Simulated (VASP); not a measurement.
Here is a VASP 6.6.1 calculation.

The input POSCAR:

```
GaP                                     
1.0
    3.8624266839      0.0000000000      0.0000000000
    0.0000000000      5.4622962000      0.0000000000
    0.0000000000      0.0000000000      3.7905370782
  Ga              P             
     2     2
Direct
     0.0000000000000000    0.9988433766128467    1.0000000000000000
     0.5000000000000000    0.4988433766128468    0.5000000000000000
     0.0000000000000000    0.2511566233871532    0.5000000000000000
     0.5000000000000000    0.7511566233871533    0.0000000000000000
```

Contents of INCAR.step1:

```
SYSTEM = GaP
PREC     = Accurate       ! precision mode
ENCUT    = 520            ! plane-wave cutoff, eV
EDIFF    = 1E-7           ! SCF threshold, eV
ISMEAR   = 0              ! smearing method
SIGMA    = 0.02           ! smearing width, eV
LREAL    = .False.        ! projectors in reciprocal space
LASPH    = .True.         ! aspherical terms in the spheres
NELM     = 60             ! most SCF steps
ALGO     = Fast           ! electronic algorithm
ISIF     = 2              ! what is computed and relaxed
LWAVE    = .False.        ! write WAVECAR
LCHARG   = .True.         ! write CHGCAR
GGA      = CA             ! functional
NBANDS   = 26             ! bands
```

Contents of KPOINTS.step1:

```
Automatic mesh
0
Gamma
  6 5 6
  0 0 0
```

The input INCAR.step2:

```
SYSTEM = GaP
PREC     = Accurate       ! precision mode
ENCUT    = 520            ! plane-wave cutoff, eV
EDIFF    = 1E-7           ! SCF threshold, eV
ISMEAR   = 0              ! smearing method
SIGMA    = 0.05           ! smearing width, eV
LREAL    = .False.        ! projectors in reciprocal space
LASPH    = .True.         ! aspherical terms in the spheres
NELM     = 60             ! most SCF steps
ALGO     = Fast           ! electronic algorithm
ISIF     = 2              ! what is computed and relaxed
LWAVE    = .False.        ! write WAVECAR
LCHARG   = .False.        ! write CHGCAR
GGA      = CA             ! functional
NBANDS   = 26             ! bands
ICHARG   = 11             ! starting density
```

KPOINTS.step2

```
path GXSYGZURTZ,YT,UX,SR
10
line-mode
reciprocal
 0.0000000000  0.0000000000  0.0000000000  G
 0.0000000000  0.0000000000  0.5000000000  X

 0.0000000000  0.0000000000  0.5000000000  X
 0.5000000000  0.0000000000  0.5000000000  S

 0.5000000000  0.0000000000  0.5000000000  S
 0.5000000000  0.0000000000  0.0000000000  Y

 0.5000000000  0.0000000000  0.0000000000  Y
 0.0000000000  0.0000000000  0.0000000000  G

 0.0000000000  0.0000000000  0.0000000000  G
 0.0000000000  0.5000000000  0.0000000000  Z

 0.0000000000  0.5000000000  0.0000000000  Z
 0.0000000000  0.5000000000  0.5000000000  U

 0.0000000000  0.5000000000  0.5000000000  U
 0.5000000000  0.5000000000  0.5000000000  R

 0.5000000000  0.5000000000  0.5000000000  R
 0.5000000000  0.5000000000  0.0000000000  T

 0.5000000000  0.5000000000  0.0000000000  T
 0.0000000000  0.5000000000  0.0000000000  Z

 0.5000000000  0.0000000000  0.0000000000  Y
 0.5000000000  0.5000000000  0.0000000000  T

 0.0000000000  0.5000000000  0.5000000000  U
 0.0000000000  0.0000000000  0.5000000000  X

 0.5000000000  0.0000000000  0.5000000000  S
 0.5000000000  0.5000000000  0.5000000000  R
```

Potentials or basis: VASP PAW LDA potentials, release 64 (Ga_d, P).

Launch:

```console
$ cat potpaw_LDA.64/Ga_d/POTCAR potpaw_LDA.64/P/POTCAR > POTCAR
$ cp INCAR.step1 INCAR
$ cp KPOINTS.step1 KPOINTS
$ mpirun -np 1 vasp_std > vasp.out
$ cp INCAR.step2 INCAR
$ cp KPOINTS.step2 KPOINTS
$ mpirun -np 1 vasp_std > vasp.out
```

Problem. What does it give for the band gap on the k mesh?

Solution. 1.34 eV.

Problem. Estimate the band gap along the path.

Solution. 1.34 eV.

Levels at the corners of the path, in eV from the valence-band top:
```tsv
point	band 15	band 16	band 17	band 18	band 19	band 20	band 21	band 22
Γ	-2.68	-0.14	-0.13	0.00	1.35	1.63	1.72	3.58
X	-3.61	-3.61	-1.36	-1.36	2.91	2.91	5.44	5.44
X	-3.61	-3.61	-1.36	-1.36	2.91	2.91	5.44	5.44
S	-2.87	-2.87	-2.86	-2.86	1.36	1.36	1.55	1.55
S	-2.87	-2.87	-2.86	-2.86	1.36	1.36	1.55	1.55
Y	-3.64	-3.64	-1.21	-1.21	3.15	3.15	5.54	5.54
Y	-3.64	-3.64	-1.21	-1.21	3.15	3.15	5.54	5.54
Γ	-2.68	-0.14	-0.13	0.00	1.35	1.63	1.72	3.58
Γ	-2.68	-0.14	-0.13	0.00	1.35	1.63	1.72	3.58
Z	-1.89	-1.89	-1.68	-1.68	1.99	1.99	3.52	3.52
Z	-1.89	-1.89	-1.68	-1.68	1.99	1.99	3.52	3.52
U	-1.30	-1.30	-1.27	-1.27	1.37	1.37	4.49	4.49
U	-1.30	-1.30	-1.27	-1.27	1.37	1.37	4.49	4.49
R	-3.77	-3.77	-3.62	-3.62	4.45	4.45	4.67	4.67
R	-3.77	-3.77	-3.62	-3.62	4.45	4.45	4.67	4.67
T	-1.26	-1.26	-1.12	-1.12	1.55	1.55	4.52	4.52
T	-1.26	-1.26	-1.12	-1.12	1.55	1.55	4.52	4.52
Z	-1.89	-1.89	-1.68	-1.68	1.99	1.99	3.52	3.52
Y	-3.64	-3.64	-1.21	-1.21	3.15	3.15	5.54	5.54
T	-1.26	-1.26	-1.12	-1.12	1.55	1.55	4.52	4.52
U	-1.30	-1.30	-1.27	-1.27	1.37	1.37	4.49	4.49
X	-3.61	-3.61	-1.36	-1.36	2.91	2.91	5.44	5.44
S	-2.87	-2.87	-2.86	-2.86	1.36	1.36	1.55	1.55
R	-3.77	-3.77	-3.62	-3.62	4.45	4.45	4.67	4.67
```

Caveat: the log is that of the step along the path at fixed density, whose energy, stress, charges and moments have no meaning. As with any semilocal functional, this LDA gap is likely too small.

The LDA band structure behind this (4 atoms in its input) needed 4.6 min on one MPI rank of Intel Xeon Platinum 8259CL (Skylake/Cascade Lake). The host was shared with other jobs, which can slow a run.
